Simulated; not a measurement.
The calculation used an electronic-structure code, DFT PBE, scalar-relativistic, plane waves, PAW. All cells share a 420 eV cutoff and Γ-centred k meshes spaced at most about 0.3 Å⁻¹ (about 0.25 or finer for metals, 2π included). No spin polarisation.

Each guess is relaxed in cell and atoms at zero pressure, on a coarse mesh first where it starts far from rest and then on a converged one. The steps can't lower the symmetry of the start, but it can rise. Energies are static (0 K, no zero-point motion).

Two unrelaxed guesses for Zn₂CdSe₃:

A.

```
CELL_PARAMETERS angstrom
4.02404 0.00000 0.00000
-2.01202 3.48492 0.00000
0.00000 0.00000 19.69344
ATOMIC_POSITIONS crystal
Zn 0.66667 0.33333 0.16665
Zn 0.66667 0.33333 0.83332
Zn 0.33333 0.66667 0.66665
Zn 0.33333 0.66667 0.99998
Cd 0.66667 0.33333 0.49998
Cd 0.33333 0.66667 0.33332
Se 0.66667 0.33333 0.29197
Se 0.66667 0.33333 0.62530
Se 0.66667 0.33333 0.95864
Se 0.33333 0.66667 0.12530
Se 0.33333 0.66667 0.45864
Se 0.33333 0.66667 0.79197
```

B.

```
CELL_PARAMETERS angstrom
-2.85185 2.85185 4.44229
2.85185 -2.85185 4.44229
2.85185 2.85185 -4.44229
ATOMIC_POSITIONS crystal
Zn 0.50000 0.00000 0.50000
Zn 0.00000 0.50000 0.50000
Cd 0.00000 0.00000 0.00000
Se 0.73954 0.73954 0.00000
Se 0.26046 0.26046 0.00000
Se 0.50000 0.50000 0.00000
```

Question: Do they relax into the same structure? If not, which is lower?

Answer: No. A ends lower, by 0.94 eV/atom. A: P3m1 at 23.0 Å³/atom → P3m1 at 25.6 Å³/atom; B: I4/mmm at 24.1 Å³/atom → I4/mmm at 25.7 Å³/atom. Counting Se atoms around Cd and Zn (those within 1.25 times the shortest such distance or 1.15 times the sum of covalent radii, 1.27 where that leaves under three), the end of A has Zn 4, Cd 4 and the end of B has Zn 2, Cd 2. End of A. Conventional cell: a = 4.146 Å, c = 20.595 Å. Zn on its first site is surrounded by 4 Se at 2.48–2.52 Å; Cd on its first site has 4 Se at 2.63–2.67 Å; around Se on its first site lie 1 Zn at 2.48 Å and 3 Cd at 2.62 Å; 9 more sites not described. End of B. Conventional cell: a = 5.442 Å, c = 10.429 Å. Zn is surrounded by 2 Cd at 2.72 Å and 2 Se at 2.72 Å; around Cd lie 2 Se at 2.55 Å and 4 Zn at 2.72 Å; around Se on a site of symmetry 4mm lie 1 Cd at 2.55 Å and 1 Se at 2.67 Å; 1 more site not described.

Ends held by symmetry can be saddle points. Neither end is the lowest form computed: that has Zn and Cd ordered on wurtzite sites, space group Cmc2_1 (No. 36) and lies 18 meV/atom below the better end. Some candidate types were left out of the draw beforehand, so a known form may be missing.
